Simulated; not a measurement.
Input

```yaml
crystal:
  lattice:
    - [0.0, 2.0229622709, 2.0229622709]
    - [2.0229622709, 0.0, 2.0229622709]
    - [2.0229622709, 2.0229622709, 0.0]
  atoms:
    - { symbol: Au, position: [0.0, 0.0, 0.0] }
hamiltonian:
  xc: lda
  pseudopotentials:
    kind: paw
    paw:
      Au: "pseudopotentials/Au.paw"
basis:
  ecutwfc: 420
  fft_grid_basis: typed
kpoints:
  mp_grid: { grid: [13, 13, 13], shift: [0, 0, 0] }
magnetization:
  spin_polarized: false
scf:
  occupations: { method: fermi_dirac, width: 1.0 }
  lower_state_search: "off"
output:
  stress: true
```

and its output:

```
Warning: the record states the generating functional pbe (its physics header spells it `PBE`), which answers neither for hamiltonian.xc's functional nor for the lda family's — results may be inconsistent (PPs are generated against a specific XC)
band count auto-derived: 17 (N_el = 19.0; filled up to band 10; 14 by the electrons, moments and atoms)
Engine: dft, aarch64-unknown-linux-gnu
Pseudopotentials: kind: paw
Pseudopotential: Au, paw, valence charge 19, recommended cutoff 420 eV (normal) 
Functional definition: SPW92
  exchange = slater_x
  correlation = pw_c
Crystal: 1 atoms, lattice volume = 16.557 Å³
Basis set: ecut = 420 eV, 331 PW (Γ)
Bands: 17, of which v1, the nominal top of the filled ones, is band 10 counted from 1 (9 counted from 0)
Symmetry: 48 space group operations
Space group: Fm-3m (ITA 225), of the structure as read, at distance tolerance 2.5e-5 Å
k-points: 84 of 2197
Non-local potential: Au, projectors of the file, l = 0: 3, l = 1: 2, l = 2: 2, l = 3: 1
PAW form: soft (Blöchl's): semilocal exchange-correlation on the pseudo side does not see the compensation charge
PAW frozen core: Au, regenerated for the run's functional, and the local potential with it (the file was generated under x = pbe(κ = 0.804, μ = 0.2195149727645171), c = pbe(β = 0.06672455060314922))
PAW one-centre angular grid: Au, 590 points (default); XC on 64 Gauss nodes
Initial density: superposition of atomic densities (neutral atoms: chi_scale 0, normalization atom), corrected by the library's trained network
Initial wavefunctions: pseudopotential atomic-orbital guess
Functional: x = slater, c = lda
SCF iter   1: F=—  HF=-12865.627449 eV  |F-HF|=—  |Δ(HF+E_count)|=         —  Δρ=1.81e-2  dr2=4.68e-2  ethr=1.77e-3  ⟨swp⟩=4.5  Hψ=6439  notcnv=0
SCF iter   2: F=—  HF=-12865.614154 eV  |F-HF|=—  |Δ(HF+E_count)|=   1.33e-2  Δρ=8.43e-3  dr2=9.09e-3  ethr=2.46e-4  ⟨swp⟩=1.0  Hψ=2100  notcnv=0
SCF iter   3: F=—  HF=-12865.610798 eV  |F-HF|=—  |Δ(HF+E_count)|=   3.36e-3  Δρ=9.02e-4  dr2=5.06e-5  ethr=4.78e-5  ⟨swp⟩=2.1  Hψ=1880  notcnv=0
SCF iter   4: F=—  HF=-12865.610843 eV  |F-HF|=—  |Δ(HF+E_count)|=   4.49e-5  Δρ=1.33e-4  dr2=2.03e-6  ethr=2.66e-7  ⟨swp⟩=2.0  Hψ=1809  notcnv=0
iter 5 did not close the SCF: its close was put off for the readings that it lacked (scf_convergence_deferred on its scf_iter line)
SCF iter   5: F=-12865.610844 eV  HF=-12865.610844 eV  |F-HF|=8.19e-11  |Δ(HF+E_count)|=   5.17e-7  Δρ=7.00e-6  dr2=1.82e-9  ethr=1.07e-8  ⟨swp⟩=2.7  Hψ=2237  notcnv=0
SCF iter   6: F=-12865.610844 eV  HF=-12865.610844 eV  |F-HF|=1.51e-10  |Δ(HF+E_count)|=  7.22e-10  Δρ=1.16e-6  dr2=1.74e-10  ethr=9.60e-12  ⟨swp⟩=1.2  Hψ=3985  notcnv=0
SCF 1 converged in 6 iterations: F = -12865.610844 eV  dr2 = 1.74e-10
SCF converged after 6 iterations
Free energy (F): -12865.610844 eV
Harris-Foulkes:  -12865.610844 eV  (|F-HF|=1.51e-10)
Internal energy: -12864.044544 eV  (E = F + TS)
E sigma→0 (E₀):  -12864.827694 eV
Entropy (-TS):   -1.566300 eV (-1566.300 meV/atom)
Fermi energy:    21.567930 eV
--- Per-component energies (eV) ---
  E_band       = -203.188191
  E_kinetic    = 605.333863
  E_local      = -1663.128861  (includes V_loc(G=0)·N_el)
  E_nonlocal   = 80.770780
  E_hartree    = 707.816286
  E_xc         = -227.096195
  E_vxc        = -275.515257  (∫ρ·V_xc dr)
  E_paw        = -9422.910478  (= ΣΔE_a)
  E_vpaw       = -366.283348  (= ΣTr[D̂ρ^β])
  E_aug_tail   = 0.001362  (compensation charges beyond the density's cutoff)
  E_ewald      = -2945.354020
  E_core_change = 0.522718  (= ΣΔE_core)
  E_smearing   = -1.566300  (= −TS)
  E_closure    = -0.000000  (closes the sum)
  Σ components = -12865.610844   (vs F -12865.610844, Δ=0.00e0)
--- Stress (GPa, compression-positive) ---
        7.501295      -0.000000      -0.000000
       -0.000000       7.501295      -0.000000
       -0.000000      -0.000000       7.501295
  P = ⅓ Tr σ = 7.5013 GPa (75.013 kbar)
```

Command:

```sh
dft run input.yaml --threads 2 --pin off --max-ram 5120MiB --backend cpu --events-out ev --progress --plain --runs-dir out
```

On 2 threads of Arm Neoverse V1 (shared host) this took about 0.85 s of wall time and 1.4 s of CPU time, with 0.26 GiB at the peak.
